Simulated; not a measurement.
**Trial structures of Mg₃BeTe₄: starts and ends**

Computed with DFT PBE, scalar-relativistic, plane waves, PAW. All cells share a 420 eV cutoff and Γ-centred k meshes spaced about 0.3 Å⁻¹ or finer (0.25 for metals, 2π included). No spin polarisation in the final relaxations.

Each guess was relaxed in cell and atoms at zero pressure, within the symmetry of its start. All energies are static (0 K, no zero-point motion). Coordination counts Te atoms around Be and Mg (those within 1.25 times the shortest such distance or 1.15 times the sum of covalent radii; a plus sign parts nearer from farther groups; a slash parts the counts of unlike sites).

```tsv
guess	made from	start group	V start (Å³/atom)	end group	V end (Å³/atom)	coordination at the end	gap on mesh (eV)	E over the lowest end (meV/atom)
1	a cell proposed by chemical analogy	P-43m	30.1	P-43m	31.2	Mg 4, Be 4	2.35	15
2	a cell proposed by chemical analogy	P-4m2	30.1	?	?	?	?	?
3	a cell proposed by chemical analogy	Pmn2_1	30.1	Pmn2_1	31.2	Mg 4, Be 4	2.44	0
4	a cell proposed by chemical analogy	P3m1	27.4	P3m1	26.4	Mg 3+3/6, Be 1+3	0.56	102
5	a cell proposed by chemical analogy	I-42m	30.1	I-42m	31.2	Mg 4, Be 4	2.41	4
6	NbCu3Se4 type	P-43m	26.7	P-43m	36.3	Mg 4, Be 4	2.29	64
```

Guess 2 as it starts:

```cif
data_structure
_symmetry_space_group_name_H-M 'P-4m2'
_symmetry_Int_Tables_number 115
_cell_length_a 4.4000
_cell_length_b 4.4000
_cell_length_c 12.4400
_cell_angle_alpha 90.000
_cell_angle_beta 90.000
_cell_angle_gamma 90.000
_cell_volume 240.84
loop_
_atom_site_label
_atom_site_type_symbol
_atom_site_symmetry_multiplicity
_atom_site_Wyckoff_symbol
_atom_site_fract_x
_atom_site_fract_y
_atom_site_fract_z
_atom_site_occupancy
Mg1 Mg 2 f 0.50000 0.50000 0.74000 1
Mg2 Mg 1 d 0.00000 0.00000 0.50000 1
Be1 Be 1 a 0.00000 0.00000 0.00000 1
Te1 Te 2 g 0.50000 0.00000 0.90500 1
Te2 Te 2 g 0.00000 0.50000 0.62500 1
```

Problem. Fill in the missing row: what does this guess relax into, and where does it rank?

Solution. It ends in Mg and Be ordered on zinc blende sites, space group P-4m2 (No. 115), with a = 4.399 Å, c = 12.923 Å, 31.3 Å³/atom and a gap of 2.29 eV; its coordination is Mg 4, Be 4. It lies 25 meV/atom over the lowest end, above guess 1 and below guess 6. Counting Te atoms around Be and Mg, this end and the lowest (guess 3) both have Mg 4, Be 4.

```
Mg Be Te
1.0
     4.39857    0.00000    0.00000
     0.00000    4.39857    0.00000
     0.00000    0.00000   12.92272
Mg Be Te
3 1 4
Cartesian
  2.1993 2.1993 9.8918
  2.1993 2.1993 3.0309
  0.0000 0.0000 6.4614
  0.0000 0.0000 0.0000
  2.1993 0.0000 11.6257
  0.0000 2.1993 1.2970
  0.0000 2.1993 8.1772
  2.1993 0.0000 4.7455
```

Formation energies are uncorrected and refer to the elements' standard structures at the same level.

Problem. Is the lowest end bound against the elements?

Solution. Yes: its formation energy is −0.728 eV/atom. It lies below the elements, which doesn't yet make it stable against other compounds or structures.

Spin–orbit coupling, which can matter for Te, is left out. Kohn–Sham gaps at this level usually fall short of measured ones. The missing spin–orbit coupling can work the other way here. The reference form of Te is held partly by dispersion forces, which this level lacks. Cells relaxed within their symmetry can be saddle points. A lower structure may well exist outside this small set. Some structure types and database cells were kept out of the candidates from the start, so a known form may be missing.

Timing: 12 of the runs behind this (PBE cell relaxation; inputs of 8 to 16 atoms) took 11 s to 5.8 min of wall time each (median 34 s), on one thread of Intel Xeon 6975P-C (Granite Rapids). Launch command: `dft run input.yaml --threads 1 --pin off --max-ram 2560MiB --backend cpu --events-out ev --progress --plain --runs-dir out`. The hosts were shared, and the program was a development build.
